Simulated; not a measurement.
## Polymorphs of Yb₃NbN₄

All numbers below come from an electronic-structure code, DFT PBE, scalar-relativistic, plane waves, PAW. Settings: cutoff 420 eV, Γ-centred meshes spaced at most about 0.3 Å⁻¹, and about 0.25 Å⁻¹ or finer for metals (2π included), Gaussian smearing. Spin is collinear in cells that carry moments; the others ran without spin or lost their moments.

The zero of energy is the elements' standard structures at the same level (N₂ as a molecule); no fitted shifts are applied.

Temperature and zero-point effects are left out. Larger cells and other orderings weren't all tried, so the list isn't exhaustive. For metals, differences of a few meV/atom aren't resolved. The 4f shell of Yb is treated without a Hubbard U. The magnetic state reached may not be the lowest.

Invented guesses were relaxed alike, and ends that match in structure, energy and magnetic state were merged. ΔE counts from the first row. Coordination counts N atoms around Nb and Yb (those within 1.25 times the shortest such distance or 1.15 times the sum of covalent radii; a plus sign parts nearer from farther groups; a slash parts the counts of unlike sites).

```
#           reached from  type and space group  atoms  Å³/atom  coordination  ΔE (meV/atom)  gap on mesh (eV)           moments
1  Ca3CdO4 type (P4/mmm)      P4/mmm (No. 123)      8     13.0  Yb 6, Nb 2+4              0              0.00  parallel, 0.2 μB
2            random cell       Pm-3m (No. 221)      8     12.7    Yb 6, Nb 6              6              0.00              none
3            random cell       P-3m1 (No. 164)      8     14.5  Yb 4/6, Nb 6            223              0.00  parallel, 0.4 μB
```

The first two are tied within the noise. The first: Space group P4/mmm (No. 123), tetragonal, a = 3.327 Å, c = 9.370 Å. Yb on a site of symmetry 4mm has 6 N at 2.28–2.40 Å and 4 Nb at 3.28 Å; Yb on a site of symmetry 4/mmm has 4 N at 2.35 Å and 2 N at 2.56 Å; Nb has 2 N at 2.12 Å, 4 N at 2.35 Å and 8 Yb at 3.28 Å; N on a site of symmetry 4mm is surrounded by 1 Nb at 2.12 Å, 4 Yb at 2.36 Å and 1 Yb at 2.56 Å; N on a site of symmetry 4/mmm is surrounded by 2 Yb at 2.28 Å and 4 Nb at 2.35 Å; 1 more site not described. Its energy over the elements is −1.23 eV/atom. It lies below the elements, which doesn't yet make it stable against other compounds or structures. An observed structure of this formula, if there is one, may be missing.

```yaml
crystal:
  lattice:
    - [3.32671, 0.00000, 0.00000]
    - [0.00000, 3.32671, 0.00000]
    - [0.00000, 0.00000, 9.36972]
  atoms:
    - { symbol: Yb, position: [0.50000, 0.50000, 0.75638] }
    - { symbol: Yb, position: [0.00000, 0.00000, 0.50000] }
    - { symbol: Yb, position: [0.50000, 0.50000, 0.24362] }
    - { symbol: Nb, position: [0.00000, 0.00000, 0.00000] }
    - { symbol: N, position: [0.00000, 0.00000, 0.22635] }
    - { symbol: N, position: [0.50000, 0.50000, 0.00000] }
    - { symbol: N, position: [0.00000, 0.00000, 0.77365] }
    - { symbol: N, position: [0.50000, 0.50000, 0.50000] }
```

The second: Space group Pm-3m (No. 221), cubic, a = 4.664 Å. Yb is surrounded by 6 N at 2.33 Å, 4 Nb at 3.30 Å and 8 Yb at 3.30 Å; Nb is surrounded by 6 N at 2.33 Å and 12 Yb at 3.30 Å; around N on a site of symmetry 4/mmm lie 2 Nb at 2.33 Å and 4 Yb at 2.33 Å; N on a site of symmetry m-3m is surrounded by 6 Yb at 2.33 Å. Counting N atoms around Nb and Yb, the first has Yb 6, Nb 2+4 and the second has Yb 6, Nb 6. Cells relaxed within their symmetry can be saddle points. Some structure types and database cells were kept out of the candidates from the start, so a known form may be missing.
